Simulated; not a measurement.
# Ni3Sn: the cost of one run

Computed with an electronic-structure code through its Python package. Level of theory: DFT PBEsol, plane waves, PAW.

## 1. The system

It takes space group P6_3/mmc (No. 194, hexagonal). Conventional cell: a = 5.275 Å, b = 5.275 Å, c = 4.234 Å, α = 90.00°, β = 90.00°, γ = 120.00°. Around Ni (site symmetry mm2) lie 4 Sn at 2.61 to 2.64 Å and 8 Ni at 2.61 to 2.64 Å. Sn (site symmetry -6m2) is surrounded by 12 Ni at 2.61 to 2.64 Å.

The script holds or builds the structure itself.

## 2. Script

run_eos.py reads:

```python
"""Bulk modulus of Ni3Sn from an E(V) curve."""

import dft as az
import numpy as np
from scipy.optimize import curve_fit

VECTORS = np.array([
    [5.275, 0.0, 0.0],
    [-2.6375, 4.568284, 0.0],
    [0.0, 0.0, 4.234],
])
SITES = [
    ("Ni", [0.833, 0.666, 0.25], 1.5),
    ("Ni", [0.167, 0.833, 0.75], 1.5),
    ("Ni", [0.334, 0.167, 0.25], 1.5),
    ("Ni", [0.167, 0.334, 0.75], 1.5),
    ("Ni", [0.833, 0.167, 0.25], 1.5),
    ("Ni", [0.666, 0.833, 0.75], 1.5),
    ("Sn", [1 / 3, 2 / 3, 0.25], 0.0),
    ("Sn", [2 / 3, 1 / 3, 0.75], 0.0),
]


def build(cell):
    crystal = az.Crystal(lattice=az.Lattice.of(cell))
    for symbol, position, moment in SITES:
        crystal = crystal.atom(symbol, position, moment=moment or None)
    return crystal

def vinet(v, e0, v0, b0, b1):
    eta = (v / v0) ** (1 / 3)
    return e0 + 2 * b0 * v0 / (b1 - 1) ** 2 * (2 - (5 + 3 * b1 * (eta - 1) - 3 * eta) * np.exp(-1.5 * (b1 - 1) * (eta - 1)))

# uniform scaling of the cell
volumes, energies, pressures = [], [], []
for scale in np.linspace(0.92, 1.08, 7):
    cell = VECTORS * scale ** (1 / 3)
    job = (
        build(cell).calculation()
        .functional(az.Functional.PBESOL)
        .occupations("fermi_dirac", width=0.15)
        .spin(az.SpinTreatment.COLLINEAR)
        .basis(500)
        .kpoints(6, 6, 7)
        .stress()
    )
    rep = job.run(threads=1).report
    volumes.append(abs(np.linalg.det(cell)) / len(SITES))
    energies.append(rep["free_energy_ev"] / len(SITES))
    pressures.append(np.trace(rep["stress_gpa"]) / 3)
    print(f"V = {volumes[-1]:8.4f} A^3/atom  F = {energies[-1]:.5f} eV/atom  P = {pressures[-1]:8.3f} GPa")

guess = (min(energies), volumes[int(np.argmin(energies))], 0.5, 4.5)
(e0, v0, b0, b1), _ = curve_fit(vinet, np.array(volumes), np.array(energies), p0=guess, maxfev=20000)
print(f"Vinet fit: V0 = {v0:.4f} A^3/atom, B0 = {160.21766 * b0:.1f} GPa, B1 = {b1:.2f}")
print("largest residual", round(1000 * float(np.abs(vinet(np.array(volumes), e0, v0, b0, b1) - energies).max()), 3), "meV/atom")
```

## 3. The calls as engine input

The engine receives this input (first run):

```yaml
crystal:
  lattice:
    - [5.130406058304466, 0.0, 0.0]
    - [-2.565203029152233, 4.44306197339438, 0.0]
    - [0.0, 0.0, 4.117941090210636]
  atoms:
    - { symbol: Ni, position: [0.833, 0.666, 0.25], spin: 1.5 }
    - { symbol: Ni, position: [0.167, 0.833, 0.75], spin: 1.5 }
    - { symbol: Ni, position: [0.334, 0.167, 0.25], spin: 1.5 }
    - { symbol: Ni, position: [0.167, 0.334, 0.75], spin: 1.5 }
    - { symbol: Ni, position: [0.833, 0.167, 0.25], spin: 1.5 }
    - { symbol: Ni, position: [0.666, 0.833, 0.75], spin: 1.5 }
    - { symbol: Sn, position: [0.3333333333333333, 0.6666666666666666, 0.25] }
    - { symbol: Sn, position: [0.6666666666666666, 0.3333333333333333, 0.75] }
basis:
  ecutwfc: 500.0
kpoints:
  mp_grid:
    grid: [6, 6, 7]
hamiltonian:
  xc: pbesol
magnetization:
  spin_polarized: true
scf:
  occupations:
    method: fermi_dirac
    width: 0.15
output:
  stress: true
```

## 4. Launch

Launch:

```console
> python run_eos.py
```

Q: Estimate wall time and peak memory on 1 thread of Arm Neoverse V2, shared host.

About 8.1 min, with a peak of 0.9 GiB.
